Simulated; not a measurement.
## Mg on an Ag site in LaAgSb2

Computed with a plane-wave PAW code (scalar-relativistic, PAW set soft_2): r2SCAN, no spin polarisation, 500 eV cutoff, k-mesh 3×3×2 shifted by half a step.

The relaxed host crystal (no gap at this level of theory):

```yaml
crystal:
  lattice:
    - [4.40295, 0.00000, 0.00000]
    - [0.00000, 4.40295, 0.00000]
    - [0.00000, 0.00000, 11.09760]
  atoms:
    - { symbol: La, position: [0.50000, 0.00000, 0.23819] }
    - { symbol: La, position: [0.00000, 0.50000, 0.76181] }
    - { symbol: Ag, position: [0.00000, 0.00000, 0.50000] }
    - { symbol: Ag, position: [0.50000, 0.50000, 0.50000] }
    - { symbol: Sb, position: [0.00000, 0.00000, 0.00000] }
    - { symbol: Sb, position: [0.50000, 0.50000, 0.00000] }
    - { symbol: Sb, position: [0.50000, 0.00000, 0.66722] }
    - { symbol: Sb, position: [0.00000, 0.50000, 0.33278] }
```

Supercell of 32 atoms, rows of the matrix [[0,-2,0],[-2,0,0],[0,0,-1]] times the cell vectors; Mg on an Ag site at (0.000, 0.000, 0.500) in fractions of the cell above. Atoms are relaxed at the host's cell, from a start shaken by 0.03 Å near the defect. The cell loses 1 of its 8 Ag, so this is a heavily doped crystal.

Problem. How does the lattice relax around the defect?

Solution. Distances from the Mg atom (Å), by shell of the perfect crystal:

```
shell  perfect crystal  relaxed, charge 0
 4 Sb             2.88               2.87
 4 Ag             3.11               3.13
 4 La             3.65               3.70
```

| charge | gap of the cell on the mesh (eV) |
| --- | --- |
| 0 | 0.00 |

Formation energy of the neutral defect: -0.82 eV, taking atoms from and to the elements' standard states (no corrections for gases), so it belongs to those chemical potentials alone.

A negative value doesn't mean that the atoms enter by themselves: with the elements as reservoirs, compounds of them would form first.

Caveats: small supercell, so energies and levels can be off by tenths of an eV; one random start near the defect, so other minima are possible.

Wall times, where recorded: r2SCAN single point (32 atoms), 8.9 s; r2SCAN cell relaxation (2 runs, 8 atoms), 15 to 26 s each; r2SCAN relaxation (32 atoms), 4.2 min. They ran on 8 threads of Intel Xeon 6975P-C (Granite Rapids). Launch command: `dft run input.yaml --threads 8 --pin off --max-ram 14336MiB --backend cpu --events-out ev --progress --plain --runs-dir out`. This isn't a like-for-like benchmark. The machines were shared with other jobs. The program was a development build.
